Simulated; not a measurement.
The calculation used an electronic-structure code, DFT PBE, scalar-relativistic, plane waves, PAW. Several structures of TaAl2F from a search were relaxed, and the powder pattern of one of them was computed from 10° to 70° in 2θ (λ = 1.5406 Å).

Cu Kα1 powder pattern (kinematic, no thermal factors).
2θ (°) (relative intensity): 16.01 (100), 20.52 (4), 24.73 (22), 25.86 (46), 28.94 (13), 32.35 (8), 33.46 (1), 38.42 (53), 38.94 (10), 39.39 (45), 41.02 (18), 41.74 (10), 44.24 (14), 44.30 (17), 46.78 (8), 48.49 (7), 49.12 (4), 50.72 (9), 53.18 (4), 53.63 (3), 53.88 (19), 54.52 (7), 57.84 (7), 59.45 (4), 59.96 (7), 64.61 (1), 65.74 (3), 65.86 (3), 65.87 (3), 66.61 (4), 67.19 (8), 67.41 (1), 67.71 (5), 69.54 (2)

Question: Which structure gives it?
1.

Space group Cmcm (No. 63). a = 7.194 Å, b = 8.648 Å, c = 4.397 Å, α = 90.00°, β = 90.00°, γ = 90.00°
```
atom  site  symmetry       x       y       z
  Ta    4c       m2m  0.5000  0.5959  0.2500
  Al    8g       ..m  0.7623  0.8473  0.2500
   F    4c       m2m  0.5000  0.8891  0.2500
```

2.

Space group R-3m:H (No. 166). a = 3.025 Å, b = 3.025 Å, c = 23.961 Å, α = 90.00°, β = 90.00°, γ = 120.00°
```
atom  site  symmetry       x       y       z
  Ta    3a       -3m  0.0000  0.0000  0.0000
  Al    6c        3m  0.6667  0.3333  0.7556
   F    3b       -3m  0.6667  0.3333  0.8333
```

3.

Space group P-3m1 (No. 164). a = 2.941 Å, b = 2.941 Å, c = 17.031 Å, α = 90.00°, β = 90.00°, γ = 120.00°
```tsv
atom	site	symmetry	x	y	z
Ta	2c	3m.	0.0000	0.0000	0.7038
Al	2d	3m.	0.3333	0.6667	0.8333
Al	2d	3m.	0.6667	0.3333	0.5678
F	2d	3m.	0.6667	0.3333	0.9057
```

Answer: 1. Its strongest line, at 2θ = 16.01°, has d = λ/(2 sin θ) = 5.531 Å and is the (1 1 0) reflection of the conventional Cmcm cell with a = 7.194 Å, b = 8.648 Å, c = 4.397 Å. The others have their strongest lines at 10.4° (P-3m1); 11.1° (R-3m). In energy it lies 114 meV/atom above the lowest of those shown.

These are computed cells and needn't be stable.

Timing: 3 of the runs behind this (PBE cell relaxation; inputs of 4 to 8 atoms) needed 54 to 84 s of wall time each, on one thread of Intel Xeon Platinum 8259CL (Skylake/Cascade Lake). Launch command: `dft run input.yaml --threads 1 --pin off --max-ram 2560MiB --backend cpu --events-out ev --progress --plain --runs-dir out`. The hosts were shared, so the times are rough. The program was a development build.
